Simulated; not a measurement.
# In4PN3 (ordering on wurtzite): the band gap by level of theory

All numbers come from an electronic-structure code. No magnetic order and no zero-point or thermal motion; the cell was built from a prototype and may be hypothetical.

The cell is In4PN3 as one 8-atom ordering (Cm) on the wurtzite lattice; cell and atoms were relaxed with r2SCAN. The symmetry is Cm (No. 8, monoclinic); conventional cell a = 13.602 Å, b = 3.701 Å, c = 6.387 Å, β = 117.4°, 17.83 Å³ an atom. Around N lie 4 In at 2.20–2.27 Å; around N lie 4 In at 2.17–2.25 Å; around In lie 3 N at 2.19–2.20 Å and 1 P at 2.44 Å; around In lie 4 N at 2.24–2.27 Å; around N lie 4 In at 2.17–2.24 Å; around P lie 4 In at 2.42–2.46 Å; around In lie 2 N at 2.17 Å and 2 P at 2.42 Å; around In lie 3 N at 2.20–2.23 Å and 1 P at 2.46 Å.

```yaml
crystal:
  lattice:
    - [6.80093, -1.85042, 0.02597]
    - [6.80093, 1.85042, 0.02597]
    - [-2.96424, 0.00000, 5.65704]
  atoms:
    - { symbol: N, position: [0.00915, 0.00915, 0.67608] }
    - { symbol: N, position: [0.74892, 0.74892, 0.08587] }
    - { symbol: In, position: [0.19047, 0.19047, 0.88161] }
    - { symbol: In, position: [0.93511, 0.93511, 0.27591] }
    - { symbol: N, position: [0.48859, 0.48859, 0.15771] }
    - { symbol: P, position: [0.25296, 0.25296, 0.57920] }
    - { symbol: In, position: [0.66824, 0.66824, 0.31072] }
    - { symbol: In, position: [0.45656, 0.45656, 0.78291] }
```

On this one geometry the levels give:

| level | k mesh | gap (eV) | kind | edges | least direct gap (eV) |
| --- | --- | --- | --- | --- | --- |
| PBE | 8×8×4 | none (overlap 0.08) | – | – | – |
| PBE+SOC | 8×8×4 | none (overlap 0.10) | – | – | – |
| r2SCAN | 8×8×4 | none (overlap 0.05) | – | – | – |

All runs use a smearing of 0.02 eV.
Wave cutoffs: 420 eV, 500 eV (r2SCAN).
Points off the special ones are mesh points or PBE's searched band edges, reused at the other levels.

r2SCAN gives no gap: the lowest nominally empty band dips 0.05 eV below the top of the last filled one (its bottom at Γ–C (0.10 of the way from Γ), the top at Y₂–Γ (0.60 of the way from Y₂)), so the cell is a metal or semimetal at this level. PBE+SOC gives no gap: the lowest nominally empty band dips 0.10 eV below the top of the last filled one (its bottom at Γ–C (0.10 of the way from Γ), the top at Y₂–Γ (0.60 of the way from Y₂)), so the cell is a metal or semimetal at this level.

No level opens a gap, but no hybrid is among them, and semilocal functionals can close a real gap.

Only the levels marked +SOC include spin-orbit coupling.

Timing: 5 timed runs behind this (inputs of 8 atoms) needed 16 s to 2.1 min of wall time each (median 47 s), on 2 threads of AMD EPYC 7R13 (Zen 3), plus one NVIDIA H100 GPU for one of the runs. Of these: PBE band structure, 31 s on 2 threads; r2SCAN single point, 47 s on 2 threads; r2SCAN relaxation, 1.9 min on 2 threads; PBE relaxation, 2.1 min on 2 threads. Launch command of the longest: `dft run input.yaml --threads 2 --pin off --max-ram 18432MiB --backend cpu --events-out ev --progress --plain --runs-dir out`. Each time covers all that its run computed. The hosts were shared, and the program was a development build.
